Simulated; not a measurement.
# NiAs-type WP

Computed with an electronic-structure code (plane waves, PAW, 420 eV cutoff): PBE, scalar-relativistic, no spin polarisation, Γ-centred 10×10×8 mesh, 0.05 eV Gaussian smearing. The datasets are the program's generated set soft_2.

```
W P
1.0
     3.23129    0.00000    0.00000
    -1.61565    2.79838    0.00000
     0.00000    0.00000    6.47004
W P
2 2
Direct
  0.00000 0.00000 0.00000
  0.00000 0.00000 0.50000
  0.33333 0.66667 0.25000
  0.66667 0.33333 0.75000
```

The start was a prototype's sites filled with these elements. The Crystallography Open Database lists the compound in space group Pnma, so this is a trial structure.

Cell and atoms are those of this level's equilibrium.

The cell has space group P6_3/mmc (read at 0.01 Å). In it the stress is -0.02, -0.02, 0.03, 0.00, 0.00, 0.00 GPa and the largest force component 0.000 eV/Å. Each change below starts from this cell, without further relaxation. Stress is in GPa, positive in compression, in the order xx, yy, zz, yz, xz, xy; energies are counted from the cell above and are free energies with the smearing's entropy, which match forces and stress in a metal.

**Question.** What happens when atom 3 (P) is moved by 0.20 Å along z?

**Answer.** The energy changes by 342.1 meV per cell, and the force on it along the shift is -3.429 eV/Å (−F/u = 17.15 eV/Å²). Stress: 3.49, 3.49, 2.45, 0.00, 0.00, 0.00.
```tsv
atom	Fx (eV/Å)	Fy	Fz
W1	0.000	0.000	0.746
W2	0.000	0.000	1.447
P3	0.000	0.000	-3.429
P4	0.000	0.000	1.236
```
In a harmonic crystal the energy would rise by −½F·u = ½ × 17.15 × 0.20² eV = 342.9 meV, which matches.

**Question.** What happens when atom 4 (P) is moved by 0.02 Å along y?

**Answer.** The energy changes by 2.4 meV per cell, and the force on it along the shift is -0.240 eV/Å (−F/u = 12.00 eV/Å²). Stress: -0.51, 0.50, 0.06, 0.00, 0.00, 0.00.
| atom | Fx (eV/Å) | Fy | Fz |
| --- | --- | --- | --- |
| W1 | 0.000 | 0.092 | 0.004 |
| W2 | 0.000 | 0.092 | -0.004 |
| P3 | 0.000 | 0.056 | 0.000 |
| P4 | 0.000 | -0.240 | 0.000 |
In a harmonic crystal the energy would rise by −½F·u = ½ × 12.00 × 0.02² eV = 2.4 meV, which matches.

**Question.** A single strain component, atoms carried along, gave the stress 4.06, 0.99, 1.93, 0.00, 0.00, 0.00. Which component, and about how large?

**Answer.** An engineering strain of -1 % in xx; the energy changes by 7.3 meV per cell.

**Question.** A single strain component, atoms carried along, gave the stress 0.02, -0.01, 0.10, 0.00, 2.30, 0.00. Which component, and about how large?

**Answer.** An engineering strain of -1 % in xz; the energy changes by 4.2 meV per cell.

**Question.** All atoms and the cell are disturbed at random:
```
CELL_PARAMETERS angstrom
3.25577 0.00875 0.02546
-1.62031 2.79436 -0.00651
0.05097 0.01437 6.55142
ATOMIC_POSITIONS crystal
W 0.02332 0.99608 0.99913
W 0.99487 0.00628 0.49186
P 0.33147 0.67590 0.25542
P 0.65033 0.32174 0.75359
```
Give the energy change, the stress and the forces.

**Answer.** 144.9 meV per cell; stress -2.45, -3.38, -5.18, -1.43, -3.80, -0.12 GPa.
```
atom  Fx (eV/Å)      Fy      Fz
  W1     -1.006  -0.014   0.311
  W2     -0.049  -0.152   0.949
  P3      0.420  -0.261  -0.702
  P4      0.636   0.428  -0.557
```

**Question.** All atoms and the cell are disturbed at random:
```
CELL_PARAMETERS angstrom
3.22922 0.01602 -0.01977
-1.60074 2.79479 0.01635
-0.03958 0.01495 6.50201
ATOMIC_POSITIONS crystal
W 0.99253 0.98996 0.00509
W 0.97464 0.99129 0.47942
P 0.33474 0.64884 0.25672
P 0.69809 0.36991 0.75877
```
Give the energy change, the stress and the forces.

**Answer.** 395.9 meV per cell; stress -0.86, 5.07, 3.50, 0.80, 5.31, 0.52 GPa.
```tsv
atom	Fx (eV/Å)	Fy	Fz
W1	0.247	0.646	-0.335
W2	1.033	0.096	2.626
P3	-0.853	0.561	-1.345
P4	-0.427	-1.303	-0.945
```

Spin–orbit coupling, which matters for such heavy elements, is left out.

Timing: 7 timed runs behind this (PBE single point; inputs of 4 atoms) took 9.1 to 44 s of wall time each (median 16 s), on 2 threads (processor not recorded). The program was a development build.
